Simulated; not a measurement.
Level of theory: DFT PBE, scalar-relativistic, plane waves, PAW. All cells share a 420 eV cutoff and Γ-centred k meshes spaced at most about 0.3 Å⁻¹ (about 0.25 or finer for metals, 2π included). Spin is collinear in cells that carry moments; the others ran without spin or lost their moments.

Temperature and zero-point effects are left out.

Question: Which of these relaxed structures of Yb₃NbN₄ is the lowest in energy?
A.
(parallel moments up to 0.4 μB)
```
Yb Nb N
1.0
     3.35261    0.00000    0.00000
    -1.67630    2.90344    0.00000
     0.00000    0.00000   11.90490
Yb Nb N
3 1 4
Direct
  0.33333 0.66667 0.77244
  0.66667 0.33333 0.22756
  0.00000 0.00000 0.00000
  0.00000 0.00000 0.50000
  0.33333 0.66667 0.12544
  0.66667 0.33333 0.87456
  0.33333 0.66667 0.58330
  0.66667 0.33333 0.41670
```

B.
(no moments)
```
Yb Nb N
1.0
     4.66368    0.00000    0.00000
     0.00000    4.66368    0.00000
     0.00000    0.00000    4.66368
Yb Nb N
3 1 4
Direct
  0.00000 0.50000 0.00000
  0.00000 0.00000 0.50000
  0.50000 0.00000 0.00000
  0.50000 0.50000 0.50000
  0.50000 0.00000 0.50000
  0.50000 0.50000 0.00000
  0.00000 0.50000 0.50000
  0.00000 0.00000 0.00000
```

Answer: B. The other, A, lies 217 meV/atom higher. Forms: B Pm-3m; A P-3m1. Counting N atoms around Nb and Yb (those within 1.25 times the shortest such distance or 1.15 times the sum of covalent radii; a slash parts the counts of unlike sites): B has Yb 6, Nb 6; A has Yb 4/6, Nb 6. Both come from invented guesses. The lowest form computed isn't among them: it has Yb and Nb ordered on rock salt sites, space group P4/mmm (No. 123), 13.0 Å³/atom and lies 6 meV/atom below the best shown.

The 4f shell of Yb is treated without a Hubbard U. The magnetic state reached may not be the lowest. Cells relaxed within their symmetry can be saddle points. Some types were kept out of the candidates beforehand, so the set may lack a known form.
